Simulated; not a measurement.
## Migration: Mg started in the widest void in zincblende ZnS, 65 atoms, charge +2

Computed with DFT, PBEsol, PAW, plane waves.

Command:

```sh
dft run in.yaml --threads 8 --pin off --max-ram 118750MiB --runs-dir r --events-out ev --progress --plain --backend cuda --devices 0, --max-vram 170GiB
```

The input less its lattice and atoms:

```yaml
crystal:
  symmetry: { detect: false }
kpoints:
  mp_grid: { grid: [1, 1, 1], shift: [0.25, 0.25, 0.25] }
hamiltonian:
  xc: pbesol
total_charge: 2
scf:
  occupations: { method: fermi_dirac, width: 0.01 }
neb:
  images: 5
  f_tol: 0.06
  max_iterations: 90
  relax_end_points: true
```

First end, relaxed:

```xyz
65
Lattice="10.7125 0.0000 0.0000 0.0000 10.7125 0.0000 0.0000 0.0000 10.7125" Properties=species:S:1:pos:R:3 pbc="T T T"
Zn    0.0055    0.0010    0.0093
Zn    0.0047    0.0003    5.3472
Zn    0.0067    5.3569    0.0170
Zn    0.0047    5.3549    5.3412
Zn    5.3616    0.0023    0.0166
Zn    5.3595    0.0003    5.3408
Zn    5.3634    5.3565    0.1818
Zn    5.3636    5.3590    5.1782
Zn    2.6681    2.6634    0.0151
Zn    2.6010    2.5964    5.2749
Zn    2.5990    8.1218    0.0876
Zn    2.6681    8.0488    5.3425
Zn    8.1267    2.5937    0.0880
Zn    8.0531    2.6634    5.3424
Zn    8.0572    8.0524    0.0188
Zn    8.1274    8.1231    5.2714
Zn    2.6729    0.0004    2.6791
Zn    2.6666    0.0005    8.0342
Zn    2.6666    5.3554    2.6791
Zn    2.5042    5.3604    8.0392
Zn    8.0474    0.0016    2.6798
Zn    8.0548    0.0030    8.0360
Zn    8.0549    5.3575    2.6811
Zn    8.2208    5.3583    8.0368
Zn    0.0046    2.6689    2.6787
Zn    0.0050    2.6628    8.0336
Zn    0.0059    8.0433    2.6794
Zn    0.0067    8.0509    8.0353
Zn    5.3596    2.6626    2.6787
Zn    5.3617    2.5005    8.0360
Zn    5.3612    8.0505    2.6804
Zn    5.3638    8.2167    8.0352
S     1.3372    1.3330    1.3418
S     1.3341    1.3297    6.6987
S     1.3357    6.6881    1.3447
S     1.3160    6.7161    6.6694
S     6.6924    1.3314    1.3449
S     6.7201    1.3117    6.6694
S     6.7245    6.7202    1.3642
S     6.7223    6.7176    6.6690
S     3.9954    3.9913    1.3615
S     3.9928    3.9891    6.6673
S     4.0282    9.3802    1.3459
S     3.9955    9.3955    6.6697
S     9.3840    4.0241    1.3459
S     9.3996    3.9912    6.6698
S     9.3828    9.3787    1.3447
S     9.3840    9.3802    6.7028
S     4.0247    1.3298    4.0081
S     3.9953    1.3117    9.3947
S     3.9951    6.7161    3.9903
S     3.9953    6.7177    9.3962
S     9.3801    1.3331    4.0116
S     9.3835    1.3314    9.3665
S     9.3836    6.6881    4.0097
S     9.4030    6.7204    9.3989
S     1.3340    4.0202    4.0082
S     1.3160    3.9907    9.3950
S     1.3374    9.3755    4.0117
S     1.3355    9.3789    9.3666
S     6.7207    3.9907    3.9903
S     6.7216    3.9905    9.3956
S     6.6921    9.3789    4.0094
S     6.7248    9.3983    9.3990
Mg    5.3599    5.3560    8.0336
```

The last end differs by the jump below and was relaxed too.

Atom 65 (Mg) jumps. The converged band:

| image | path length (Å) | energy (eV) | x of the mover (Å) | y (Å) | z (Å) |
| --- | --- | --- | --- | --- | --- |
| 0 | 0.00 | 0.000 | 5.360 | 5.356 | 8.034 |
| 1 | 0.47 | 0.141 | 5.514 | 5.510 | 8.188 |
| 2 | 0.94 | 0.590 | 5.758 | 5.753 | 8.432 |
| 3 | 1.41 | 0.826 | 6.019 | 6.014 | 8.693 |
| 4 | 1.88 | 0.620 | 6.277 | 6.273 | 8.951 |
| 5 | 2.35 | 0.236 | 6.517 | 6.513 | 9.191 |
| 6 | 2.82 | 0.074 | 6.697 | 6.693 | 9.372 |

Highest image (3):

```
Zn S Mg
1.0
    10.71254    0.00000    0.00000
     0.00000   10.71254    0.00000
     0.00000    0.00000   10.71254
Zn S Mg
32 32 1
Direct
  0.99903 0.99862 0.00018
  0.00217 0.00176 0.49880
  0.00219 0.49927 0.00132
  0.00349 0.50093 0.49616
  0.49967 0.00179 0.00132
  0.50133 0.00310 0.49616
  0.49020 0.48976 0.03294
  0.49996 0.49955 0.49550
  0.24483 0.24443 0.99708
  0.25288 0.25248 0.50250
  0.24465 0.76033 0.01036
  0.24483 0.74705 0.49447
  0.76075 0.24424 0.01037
  0.74745 0.24443 0.49447
  0.75029 0.74989 0.99992
  0.76075 0.76035 0.49426
  0.24918 0.00176 0.25179
  0.24653 0.00309 0.75096
  0.24653 0.50093 0.25311
  0.24589 0.49955 0.74959
  0.75055 0.99863 0.24866
  0.75169 0.00179 0.74930
  0.75169 0.49927 0.25182
  0.78333 0.48978 0.73982
  0.00217 0.24877 0.25180
  0.00349 0.24613 0.75095
  0.99903 0.75015 0.24865
  0.00219 0.75129 0.74930
  0.50133 0.24612 0.25311
  0.49996 0.24548 0.74958
  0.49968 0.75129 0.25182
  0.49022 0.78291 0.73978
  0.12281 0.12241 0.12489
  0.12651 0.12610 0.62351
  0.12493 0.62501 0.12520
  0.12407 0.62456 0.62450
  0.62541 0.12453 0.12520
  0.62496 0.12367 0.62450
  0.62477 0.62437 0.12526
  0.62966 0.62926 0.61789
  0.36389 0.36349 0.13300
  0.37935 0.37895 0.62898
  0.37709 0.87793 0.12796
  0.36389 0.88297 0.61351
  0.87834 0.37669 0.12796
  0.88338 0.36349 0.61351
  0.87318 0.87278 0.12281
  0.87834 0.87793 0.62671
  0.37389 0.12610 0.37613
  0.37488 0.12367 0.87458
  0.37488 0.62456 0.37369
  0.36828 0.62926 0.87929
  0.87526 0.12241 0.37244
  0.87558 0.12453 0.87503
  0.87558 0.62501 0.37455
  0.87564 0.62437 0.87441
  0.12651 0.37349 0.37613
  0.12407 0.37447 0.87458
  0.12281 0.87486 0.37244
  0.12493 0.87517 0.87503
  0.62496 0.37448 0.37369
  0.62966 0.36787 0.87930
  0.62541 0.87517 0.37455
  0.62477 0.87523 0.87440
  0.56183 0.56143 0.81145
```

Q: What are the barriers forward and back?

A: 0.826 eV forward and 0.752 eV back, at the single k point (¼, ¼, ¼) without its symmetry partners and without charge corrections. The two differ because the ends are different sites or relaxed into different distortions; from the lower end the barrier is the larger one. The one k point singles out an axis, so the ends can be distorted along it and jumps that symmetry makes equal can differ. The highest image climbed; that it is a first-order saddle isn't proved.

Time: 27 s of wall time on one NVIDIA GB200 with 8 processor threads, on a host shared with other runs; peak host memory 2.7 GiB.
